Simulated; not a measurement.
The calculation used DFT PBE, scalar-relativistic, plane waves, PAW. All cells share a 420 eV cutoff and Γ-centred k meshes spaced at most about 0.3 Å⁻¹ (2π included). Collinear spin in cells that started with moments and kept them past the coarse steps, no spin elsewhere.

Temperature and zero-point effects are left out.

Two relaxed structures of MnF2:

1. (site moments Mn 4.0; F 0.1 μB)

```xyz
3
Lattice="3.2359 0.0000 0.0000 0.0000 3.2359 0.0000 0.0000 0.0000 3.9531" Properties=species:S:1:pos:R:3 pbc="T T T"
Mn    0.0000    0.0000    0.0000
F     1.6179    1.6179    0.0000
F     0.0000    0.0000    1.9766
```

2. (site moments Mn 4.2; F 0.1 (×2) μB)

```xyz
3
Lattice="3.3433 0.0000 0.0000 -1.6716 2.8954 0.0000 0.0000 0.0000 5.0555" Properties=species:S:1:pos:R:3 pbc="T T T"
Mn    0.0000    0.0000    2.5277
F     1.6716    0.9651    1.5676
F     0.0000    1.9302    3.4879
```

Problem. Which would you expect to be lower, and how large is the difference?

Solution. Cell 2 is lower, by 58 meV/atom. Cell 1 has space group P4/mmm (No. 123), 13.8 Å³/atom and a gap of 0.40 eV on its mesh; cell 2 has the cadmium iodide type, space group P-3m1 (No. 164), 16.3 Å³/atom and a gap of 1.87 eV. Counting F atoms around Mn (those within 1.25 times the shortest such distance or 1.15 times the sum of covalent radii; a plus sign parts nearer from farther groups), cell 1 has Mn 2+4 and cell 2 has Mn 6. In cell 1, Mn has 2 F at 1.98 Å and 4 F at 2.29 Å; around F on its first site lie 4 Mn at 2.29 Å; F on its second site has 2 Mn at 1.98 Å. In cell 2, Mn is surrounded by 6 F at 2.16 Å; around F lie 3 Mn at 2.16 Å. Both come from invented guesses. A third cell relaxed alike, in Fm-3m, lies 14 meV/atom below the lower of the two. The part of the Crystallography Open Database at hand lists MnF2 in space groups No. 111, 136; no cell shown has one of them.

No dispersion correction is applied, so the spacing and binding between layers, chains or molecules are poorly described (P-3m1), and this can change margins and order among such cells. Kohn–Sham gaps at this level usually fall short of measured ones. No Hubbard U is applied to the 3d shell of Mn. The magnetic state reached may not be the lowest. Cells relaxed within their symmetry can be saddle points. Some candidate types were left out of the draw beforehand, so a known form may be missing.

Run times: 3 of the runs behind this (PBE cell relaxation; inputs of 3 atoms) took 19 to 94 s of wall time each, on one thread of AMD EPYC 7R43 (Zen 3). Launch command: `dft run input.yaml --threads 1 --pin off --max-ram 2560MiB --backend cpu --events-out ev --progress --plain --runs-dir out`. The hosts were shared with other jobs. The program was a development build.
